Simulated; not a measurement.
Input and command of a calculation (plane waves; scalar-relativistic PAW potentials unless the input names others):

```yaml
crystal:
  lattice:
    - [4.1699313087, 0.0, 0.0]
    - [-2.0849656543, 3.6112664453, 0.0]
    - [0.0, 0.0, 5.4670509645]
  atoms:
    - { symbol: Pt, position: [0.0, 0.0, 0.0] }
    - { symbol: Sb, position: [0.3333333333, 0.6666666667, 0.25] }
    - { symbol: Pt, position: [0.0, 0.0, 0.5] }
    - { symbol: Sb, position: [0.6666666667, 0.3333333333, 0.75] }
basis:
  ecutwfc: 420
kpoints:
  mp_grid: { grid: [12, 12, 6] }
hamiltonian:
  xc: pbesol
scf:
  occupations: { method: gaussian, width: 0.1 }
  max_iter: 60
output:
  forces: true
  eigenvalues: true
  stress: true
total_charge: 4
```

```bash
dft run input.yaml --threads 1 --pin off --max-ram 2560MiB --backend cpu --events-out ev --progress --plain --runs-dir out
```

Abridged log:
```
Basis set: ecut = 420 eV, 1585 PW (Γ), exchange–correlation on 60×60×80 points (8 copies of the dense FFT grid, shifted against one another)
Bands: 38, of which v1, the nominal top of the filled ones, is band 31 counted from 1 (30 counted from 0)
Symmetry: 24 space group operations
k-points: 76 of 864
SCF iter   1: F=—  HF=-37664.444897 eV  |F-HF|=—  |Δ(HF+E_count)|=         —  Δρ=2.53e-1  dr2=6.32e1  ethr=1.77e-3  ⟨swp⟩=5.9  Hψ=11300  notcnv=0  defer=3
SCF iter   2: F=—  HF=-37681.369202 eV  |F-HF|=—  |Δ(HF+E_count)|=    1.69e1  Δρ=3.76e-1  dr2=1.63e2  ethr=1.77e-3  ⟨swp⟩=5.4  Hψ=9858  notcnv=0  defer=162  recentre
SCF iter   3: F=—  HF=-37646.534952 eV  |F-HF|=—  |Δ(HF+E_count)|=    3.48e1  Δρ=4.43e-2  dr2=2.86e0  ethr=1.77e-3  ⟨swp⟩=4.0  Hψ=9187  notcnv=0  defer=143
SCF iter   4: F=—  HF=-37645.954624 eV  |F-HF|=—  |Δ(HF+E_count)|=   5.80e-1  Δρ=6.96e-3  dr2=2.25e-2  ethr=1.77e-3  ⟨swp⟩=2.4  Hψ=4743  notcnv=0  defer=141
SCF iter   5: F=—  HF=-37645.960231 eV  |F-HF|=—  |Δ(HF+E_count)|=   5.61e-3  Δρ=1.73e-3  dr2=1.20e-3  ethr=3.63e-5  ⟨swp⟩=2.6  Hψ=5700  notcnv=0  defer=140
SCF iter   6: F=—  HF=-37645.959914 eV  |F-HF|=—  |Δ(HF+E_count)|=   3.17e-4  Δρ=4.87e-4  dr2=1.67e-4  ethr=1.94e-6  ⟨swp⟩=2.0  Hψ=4951  notcnv=0  defer=140
SCF iter   7: F=—  HF=-37645.959875 eV  |F-HF|=—  |Δ(HF+E_count)|=   3.91e-5  Δρ=1.34e-4  dr2=1.19e-5  ethr=2.69e-7  ⟨swp⟩=2.9  Hψ=5406  notcnv=0  defer=140
SCF iter   8: F=—  HF=-37645.959879 eV  |F-HF|=—  |Δ(HF+E_count)|=   3.43e-6  Δρ=2.67e-5  dr2=4.05e-7  ethr=1.92e-8  ⟨swp⟩=2.5  Hψ=4387  notcnv=0  defer=142
SCF iter   9: F=-37645.959879 eV  HF=-37645.959879 eV  |F-HF|=5.11e-9  |Δ(HF+E_count)|=   9.70e-8  Δρ=4.30e-6  dr2=8.81e-9  ethr=1.61e-10  ⟨swp⟩=11.6  Hψ=12649  notcnv=0
SCF 1 converged in 9 iterations: F = -37645.959879 eV  dr2 = 8.81e-9
SCF converged after 9 iterations
Free energy (F): -37645.959879 eV
Harris-Foulkes:  -37645.959879 eV  (|F-HF|=5.11e-9)
Internal energy: -37645.955334 eV  (E = F + TS)
E sigma→0 (E₀):  -37645.957606 eV
Entropy (-TS):   -0.004545 eV (-1.136 meV/atom)
Fermi energy:    13.997918 eV
--- Forces (eV/Å), atoms counted from 1 ---
  atom   1  Pt     0.00000000     0.00000000     0.00000000
  atom   2  Sb     0.00000000     0.00000000     0.00000000
  atom   3  Pt     0.00000000     0.00000000     0.00000000
  atom   4  Sb     0.00000000     0.00000000     0.00000000
--- Stress (GPa, compression-positive) ---
       -0.486489       0.000000       0.000000
        0.000000      -0.486489       0.000000
        0.000000       0.000000       3.463130
  P = ⅓ Tr σ = 0.8301 GPa (8.301 kbar)
```

What should be changed?

The fault is a net charge on a solid that should be neutral, 4 electrons a cell too few, offset by a uniform background, so that energy and pressure hang on that convention (total_charge: not typed → 4, the first being the value of the sound run). Setting it back cures it. The run converged all the same, with a total energy on another zero, pressure 0.83 GPa (with the neutralising background of the charged cell), largest force 0.000 eV/Å, no gap on the mesh, so convergence alone doesn't show that an input is right. A reference run on usual settings, whose relaxation ended at this geometry, converged, and the end of its own relaxation has pressure 0.00 GPa, largest force 0.000 eV/Å, no gap on the mesh.

The run took 18 s on 1 thread of Arm Neoverse V1, with other jobs on the host, peak memory 0.45 GiB.